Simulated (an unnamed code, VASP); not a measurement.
## One calculation of MoH5, two programs

INCAR

```
PREC     = Accurate       # precision mode
ENCUT    = 600            # plane-wave cutoff, eV
EDIFF    = 1E-6           # SCF threshold, eV
ISMEAR   = 0              # smearing method
SIGMA    = 0.1            # smearing width, eV
LREAL    = False          # projectors in reciprocal space
LASPH    = True           # aspherical terms in the spheres
NELM     = 60             # most SCF steps
ALGO     = Normal         # electronic algorithm
ISIF     = 3              # what is computed and relaxed
LWAVE    = False          # write WAVECAR
LCHARG   = False          # write CHGCAR
GGA      = PE             # functional
IBRION   = 2              # ionic algorithm
NSW      = 90             # ionic steps
EDIFFG   = -0.04          # ionic threshold
```

File KPOINTS:

```
Automatic mesh
0
Gamma
  8 8 2
```

POSCAR

```
MoH5
1.0
    2.4224157800      0.0000000000      0.0000000000
    0.0000000000      2.4224157800      0.0000000000
    0.0000000000      0.0000000000     10.2612752500
H Mo
5 1
Direct
    0.5000000000      0.5000000000      0.3344822800
    0.5000000000      0.5000000000      0.6655177200
    0.0000000000      0.0000000000      0.1759868000
    0.0000000000      0.0000000000      0.8240132000
    0.0000000000      0.0000000000      0.5000000000
    0.5000000000      0.5000000000      0.0000000000
```

Input for the unnamed code:

```yaml
crystal:
  lattice:
    - [2.42241578, 0.0, 0.0]
    - [0.0, 2.42241578, 0.0]
    - [0.0, 0.0, 10.26127525]
  atoms:
    - { symbol: H, position: [0.5, 0.5, 0.33448228] }
    - { symbol: H, position: [0.5, 0.5, 0.66551772] }
    - { symbol: H, position: [0.0, 0.0, 0.1759868] }
    - { symbol: H, position: [0.0, 0.0, 0.8240132] }
    - { symbol: H, position: [0.0, 0.0, 0.5] }
    - { symbol: Mo, position: [0.5, 0.5, 0.0] }
basis:
  ecutwfc: 420
kpoints:
  mp_grid: { grid: [8, 8, 2] }
hamiltonian:
  xc: pbe
scf:
  occupations: { method: gaussian, width: 0.1 }
  lower_state_search: "off"
output:
  forces: true
  stress: true
  eigenvalues: true
relax:
  adjacent_minimum: "off"
  f_tol: 0.04
  max_steps: 70
  cell: { stress_tol: 0.4 }
```

Change from the starting cell: species swapped into the Hf5Pb type (P4/mmm, No. 123).

Alike in both runs: task relaxation of cell and atoms; functional PBE; k mesh 8 × 8 × 2; occupations gaussian, width 0.1 eV; no spin polarisation.

```csv
,VASP,unnamed code
version,VASP 6.6.1,unnamed code
potentials or method,"VASP PAW PBE potentials, release 64 (H, Mo_sv)","scalar-relativistic, plane waves, PAW"
plane-wave cutoff (eV),600,420
valence electrons in the cell,19,19
```

The unnamed code gave:

* gap on the k mesh at the Fermi level, each at its own relaxed structure (eV): none
* relaxed volume (Å³/atom): 5.82
* relaxed cell length with the largest relative difference (Å): 4.628
* energy change over the relaxation (meV/atom): -1101

Problem. Which values does VASP return?

Solution. gap on the k mesh at the Fermi level, each at its own relaxed structure (eV): none; relaxed volume (Å³/atom): 5.82; relaxed cell length with the largest relative difference (Å): 4.635; energy change over the relaxation (meV/atom): -1102.

A gap of «none» marks a metal or a gap that the smearing closes.

Caveats: the volume moved by over 15 % (VASP).

How long it took:

|  | unnamed code | VASP |
| --- | --- | --- |
| wall time | 92 s | not given |
| run on | 1 thread | 1 core |
| processor | Intel Xeon at 2.5 GHz (Skylake/Cascade Lake) | AMD EPYC 9R45 (Zen 5) |
| launch command | `dft run input.yaml --threads 1 --pin off --max-ram 2560MiB --backend cpu --events-out ev --progress --plain --runs-dir out` | `mpirun -np 1 vasp_std > vasp.out` |

Each run was timed once on a host shared with other jobs, which can slow it. The unnamed code's time covers its whole relaxation, of 25 steps. The unnamed code was a development build. These times show the scale of the cost.
